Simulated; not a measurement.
Structures of SbAs₂: which is lowest?

Plane-wave DFT with scalar-relativistic PAW potentials, cutoff 420 eV, Γ-centred meshes chosen by cell and gap, Gaussian smearing with energies taken to zero width. Every cell was relaxed (cell and atoms) in a run of its own, within the symmetry of its start. Functional: PBE.

Relaxed structures (starts from databases or built by putting these elements on another compound's sites):
A. Fm-3m, 3 atoms in the computed cell, a = 6.786 Å; sites (symmetry × multiplicity) Sb m-3m × 4, As -43m × 8; start: built
B. P6_3/mmc, 6 atoms in the computed cell, a = 3.919 Å, c = 10.589 Å; sites (symmetry × multiplicity) Sb -6m2 × 2, As 3m. × 4; start: built
C. I4/mmm, 3 atoms in the computed cell, a = 3.546 Å, c = 10.691 Å; sites (symmetry × multiplicity) Sb 4/mmm × 2, As 4mm × 4; start: built

Question: Rank them by energy. Could pressure change the order?

Answer:
| structure | group | E − E(lowest) (meV/atom) | V (Å³/atom) | gap on mesh (eV) |
| --- | --- | --- | --- | --- |
| B | P6_3/mmc | 0.0 | 23.47 | 0.00 |
| C | I4/mmm | 160 | 22.41 | 0.00 |
| A | Fm-3m | 348 | 26.04 | 0.00 |

B is lowest, 160 meV/atom under C. C is denser by 1.07 Å³/atom, so pressure favours it: ΔE/ΔV, with ΔE in eV and 1 eV/Å³ = 160.2 GPa, gives about 24 GPa for equal enthalpy if both cells were rigid; at such pressures compression changes ΔV much, so this is a scale only. Other structures may lie lower than all of these, and vibrations aren't counted.

Spin-orbit coupling is left out, which matters for the bands of heavy elements.

Time and hardware: 3 timed runs behind this (PBE cell relaxation; inputs of 3 to 6 atoms) needed 30 s to 12 min of wall time each, on one thread of Intel Xeon Platinum 8375C (Ice Lake), where recorded. Launch command of the longest: `dft run input.yaml --threads 1 --pin off --max-ram 2560MiB --backend cpu --events-out ev --progress --plain --runs-dir out`. Some hosts were shared, so the times are rough. The program was a development build.
